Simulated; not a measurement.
# CsBr (zincblende) under strain

CsBr (zincblende), relaxed with r2SCAN. Space group F-43m (No. 216), cubic; conventional cell a = 8.184 Å, 68.51 Å³ an atom. Cs is surrounded by 4 Br at 3.54 Å; Br is surrounded by 4 Cs at 3.54 Å.

The axes x, y and z are those of this cell:
```
Cs Br
1.0
     0.00000    4.09177    4.09177
     4.09177    0.00000    4.09177
     4.09177    4.09177    0.00000
Cs Br
1 1
Direct
  0.00000 0.00000 0.00000
  0.25000 0.25000 0.25000
```

Unstrained: The PBE gap is indirect, 3.970 eV (W to Γ), below the direct gap of 4.155 eV at Γ. The r2SCAN gap is indirect, 4.556 eV (W to Γ), below the direct gap of 4.739 eV at Γ. The HSE06 gap is indirect, 5.030 eV (W to Γ), below the direct gap of 5.222 eV at Γ. Meshes: PBE 6×6×6, r2SCAN 6×6×6, HSE06 4×4×4. Strains are changes of length per length, and xy shears are angles. After each strain the atoms were relaxed again with r2SCAN within the symmetry that the strain leaves, so tilts or polar shifts that break it weren't tested; points keep the names that they have in the unstrained zone. Note: simulated data, non-magnetic, for a generated structure that need not be the stable one.

Changes of the least gap in eV (an overlap counts as a negative gap):
```json
{"strain": "uniaxial +2.0 % along [111]", "volume change (%)": "+2.0", "space group": "R3m", "PBE": "-0.026", "r2SCAN": "-0.018", "HSE06": "-0.028", "energy rise, r2SCAN (meV/atom)": "1.2"}
{"strain": "epitaxial -3.0 % in the plane normal to [111], free normal strain +3.43 %", "volume change (%)": "-2.7", "space group": "R3m", "PBE": "+0.017", "r2SCAN": "+0.008", "HSE06": "+0.020", "energy rise, r2SCAN (meV/atom)": "2.1"}
{"strain": "xy shear, engineering strain (angle) +0.5 %", "volume change (%)": "0.0", "space group": "Imm2", "PBE": "0.000", "r2SCAN": "0.000", "HSE06": "–", "energy rise, r2SCAN (meV/atom)": "0.0"}
```

Uniaxial +2.0 % along [111], other directions held. HSE06: the gap goes from 5.030 to 5.002 eV (-0.028 eV); the edges move from W → Γ to X → Γ. Stress change with r2SCAN, compression positive: xx -0.14, yy -0.14, zz -0.14, xy -0.03, xz -0.03, yz -0.03 GPa.

Epitaxial -3.0 % in the plane normal to [111], free normal strain +3.43 %. HSE06: the gap goes from 5.030 to 5.050 eV (+0.020 eV); the edges move from W → Γ to X → Γ. Stress change with r2SCAN, compression positive: xx +0.17, yy +0.17, zz +0.17, xy -0.07, xz -0.07, yz -0.07 GPa.

Xy shear, engineering strain (angle) +0.5 %. r2SCAN: the gap goes from 4.556 to 4.556 eV (0.000 eV). Stress change with r2SCAN, compression positive: xx 0.00, yy 0.00, zz 0.00, xy -0.01 GPa.

Spin-orbit coupling is left out.

The meshes of the hybrids are coarse, so their gaps aren't converged to the digits shown.

Wall-clock times with 2 atoms in the input: PBE single point (4 runs), 5.8 to 11 s each; r2SCAN single point (4 runs), 17 to 23 s each; HSE06 single point (3 runs), 4.3 to 5.5 min each. They ran on 2 threads (processor not recorded). Launch command: `dft run input.yaml --threads 2 --pin off --max-ram 2211MiB --backend cpu --events-out ev --progress --plain --runs-dir out`. This isn't a like-for-like benchmark. The program was a development build.
